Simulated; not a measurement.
# Two states of Fe$_{5}$B$_{2}$P

```yaml
crystal:
  lattice:
    - [-0.00860, 5.35958, -0.00101]
    - [5.38082, -0.00860, 0.00272]
    - [2.68355, 2.67644, -5.09065]
  atoms:
    - { symbol: Fe, position: [0.85730, 0.37447, 0.00934] }
    - { symbol: B, position: [0.36836, 0.12636, 0.99603] }
    - { symbol: B, position: [0.13307, 0.62768, 0.00756] }
    - { symbol: B, position: [0.61377, 0.86283, 0.00406] }
    - { symbol: P, position: [0.25104, 0.25376, 0.49776] }
    - { symbol: P, position: [0.74220, 0.74969, 0.50124] }
    - { symbol: Fe, position: [0.00896, 0.00035, 0.00589] }
    - { symbol: Fe, position: [0.48975, 0.49979, 0.99936] }
    - { symbol: Fe, position: [0.80280, 0.29151, 0.72679] }
    - { symbol: Fe, position: [0.30857, 0.46680, 0.72543] }
    - { symbol: Fe, position: [0.46684, 0.97304, 0.71873] }
    - { symbol: B, position: [0.97433, 0.81143, 0.70952] }
    - { symbol: Fe, position: [0.71272, 0.53077, 0.27350] }
    - { symbol: Fe, position: [0.18639, 0.68460, 0.27820] }
    - { symbol: Fe, position: [0.03482, 0.19433, 0.27119] }
    - { symbol: Fe, position: [0.52237, 0.02185, 0.27909] }
```

The numbers come from plane-wave PAW DFT: PBEsol, 420 eV, 4×4×4 (shifted by 0.5, 0, 0 steps) k points, methfessel-paxton occupations (width 0.0838 eV). Nothing was relaxed.

State A: Fe7 down, Fe8 down, Fe9 down, Fe10 up, Fe11 down, Fe13 up, Fe14 down, Fe15 up, Fe16 down (collinear spin). State B: Fe1 up, Fe7 up, Fe8 up, Fe9 up, Fe10 up, Fe11 up, Fe13 up, Fe14 up, Fe15 up, Fe16 up (collinear spin).

Task: Which state is lower, and how do they differ?

Result: State B is lower by 16.6 meV an atom at zero smearing.

```json
{"state": "A", "free energy (meV/atom)": "16.7", "largest moment in a small sphere (μB)": "1.32", "net moment (μB/cell)": "3.02", "gap on mesh (eV)": "metal", "pressure (GPa)": "7.4", "largest force (eV/Å)": "4.26"}
{"state": "B", "free energy (meV/atom)": "0.0", "largest moment in a small sphere (μB)": "1.38", "net moment (μB/cell)": "11.07", "gap on mesh (eV)": "metal", "pressure (GPa)": "9.0", "largest force (eV/Å)": "4.15"}
```

Origin: a cell with a point defect, so it need not be a known compound. Caveats: the k mesh is coarse if the cell is a metal; atoms or cell far from equilibrium.

Time and hardware: of two timed runs behind this (inputs of 16 atoms), the shorter took 2 min of wall time and the longer 4.3 min, on 2 threads (processor not recorded). The program was a development build.
